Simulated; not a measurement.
Method: DFT PBE, scalar-relativistic, plane waves, PAW. All cells share a 420 eV cutoff and Γ-centred k meshes spaced at most about 0.3 Å⁻¹ (about 0.25 or finer for metals, 2π included). No spin polarisation.

These are static total energies at zero pressure.

Question: Order these relaxed structures of SiGe₄Pt by energy, lowest first, with the energy over the lowest of them.
A.

Space group I4/mmm (No. 139). a = 3.888 Å, b = 3.888 Å, c = 14.880 Å, α = 90.00°, β = 90.00°, γ = 90.00°
```csv
atom,site,symmetry,x,y,z
Si,2a,4/mmm,0.0000,0.0000,0.0000
Ge,8g,2mm.,0.0000,0.5000,0.1441
Pt,2b,4/mmm,0.5000,0.5000,0.0000
```

B.

Space group F-43m (No. 216). a = 7.686 Å, b = 7.686 Å, c = 7.686 Å, α = 90.00°, β = 90.00°, γ = 90.00°
```csv
atom,site,symmetry,x,y,z
Si,4c,-43m,0.2500,0.2500,0.2500
Ge,16e,.3m,0.6247,0.1247,0.1247
Pt,4a,-43m,0.0000,0.0000,0.0000
```

C.

Space group I4/mmm (No. 139). a = 7.856 Å, b = 7.856 Å, c = 4.497 Å, α = 90.00°, β = 90.00°, γ = 90.00°
```tsv
atom	site	symmetry	x	y	z
Si	2a	4/mmm	0.0000	0.0000	0.0000
Ge	8j	m2m.	0.8308	0.5000	0.0000
Pt	2b	4/mmm	0.0000	0.0000	0.5000
```

D.

Space group I422 (No. 97). a = 6.198 Å, b = 6.198 Å, c = 5.646 Å, α = 90.00°, β = 90.00°, γ = 90.00°
```
atom  site  symmetry       x       y       z
  Si    2b       422  0.0000  0.0000  0.5000
  Ge    8j       ..2  0.1530  0.6530  0.2500
  Pt    2a       422  0.0000  0.0000  0.0000
```

Answer: D (0 meV/atom), A (64 meV/atom), C (187 meV/atom), B (465 meV/atom). Counting Ge or Si atoms around Pt (for each partner element, those within 1.25 times its shortest distance or 1.15 times the sum of covalent radii, where it is the nearest in units of that sum or under 1.3; the shortest distance is added where it is long for a bond): D has Pt 10; A has Pt 12; C has Pt 6; B has Pt 12 from 3.2 Å. All come from invented guesses. Even the lowest of the cells shown lies +0.13 eV/atom against the elements.

Weakly bound directions are ill-defined at this level, which has no dispersion term (I4/mmm at 18.7 Å³/atom), and this can change margins and order among such cells. These runs have no spin–orbit coupling, which can matter for Pt. Cells relaxed within their symmetry can be saddle points. Some candidate types were left out of the draw beforehand, so a known form may be missing.
